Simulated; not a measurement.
The calculation used DFT PBE, scalar-relativistic, plane waves, PAW. All cells share a 420 eV cutoff and Γ-centred k meshes spaced at most about 0.3 Å⁻¹ (about 0.25 or finer for metals, 2π included). No spin polarisation.

These are static total energies at zero pressure.

Compare these two cells of AlGa3As2, each relaxed at this level.

A.

```
CELL_PARAMETERS angstrom
6.37622 0.00000 0.00000
-3.18811 5.52197 0.00000
0.00000 0.00000 3.88125
ATOMIC_POSITIONS crystal
Al 0.00000 0.00000 0.00000
Ga 0.50000 0.50000 0.50000
Ga 0.50000 0.00000 0.50000
Ga 0.00000 0.50000 0.50000
As 0.66667 0.33333 0.00000
As 0.33333 0.66667 0.00000
```

B.

```
CELL_PARAMETERS angstrom
2.60002 1.50113 5.19159
-2.60002 1.50113 5.19159
0.00000 -3.00225 5.19159
ATOMIC_POSITIONS crystal
Al 0.50000 0.50000 0.50000
Ga 0.00000 0.50000 0.50000
Ga 0.50000 0.00000 0.50000
Ga 0.50000 0.50000 0.00000
As 0.17028 0.17028 0.17028
As 0.82972 0.82972 0.82972
```

**Question.** Which would you expect to be lower, and how large is the difference?

**Answer.** B is lower, by 25 meV/atom. A has space group P6/mmm (No. 191), 22.8 Å³/atom and no gap on its mesh; B has space group R-3m (No. 166), 20.3 Å³/atom and no gap. Counting As atoms around Al and Ga (those within 1.25 times the shortest such distance or 1.15 times the sum of covalent radii; the shortest distance is added where it is long for a bond), A has Al 6 from 3.7 Å, Ga 4 and B has Al 6 from 3.0 Å, Ga 2 from 2.9 Å. The denser one is the lower, and pressure would at first widen the difference. Even the lower one lies +0.26 eV/atom against the reference forms of the elements (uncorrected), so neither is stable at this level. In A, around Al lie 6 As at 3.68 Å, 12 Ga at 3.73 Å and 2 Al at 3.88 Å (long contacts); Ga is surrounded by 4 As at 2.67 Å, 4 Ga at 3.19 Å and 4 Al at 3.73 Å; around As lie 6 Ga at 2.67 Å, 5 As at 3.68–3.88 Å and 3 Al at 3.68 Å. In B, around Al lie 6 Ga at 3.00 Å and 6 As at 3.00 Å; around Ga lie 4 Ga at 2.60 Å, 2 As at 2.95 Å, 2 Al at 3.00 Å and 4 As at 3.71 Å; As is surrounded by 3 Ga at 2.95 Å, 3 Al at 3.00 Å, 3 As at 3.00 Å and 6 Ga at 3.71 Å. Both come from invented guesses. The lowest form computed isn't among them: it has space group R-3m (No. 166), 20.1 Å³/atom and lies 0.34 eV/atom below the best shown.

The k mesh leaves some 4 meV/atom of noise in the energy of each metallic cell. Cells relaxed within their symmetry can be saddle points. Some types were kept out of the candidates beforehand, so the set may lack a known form.
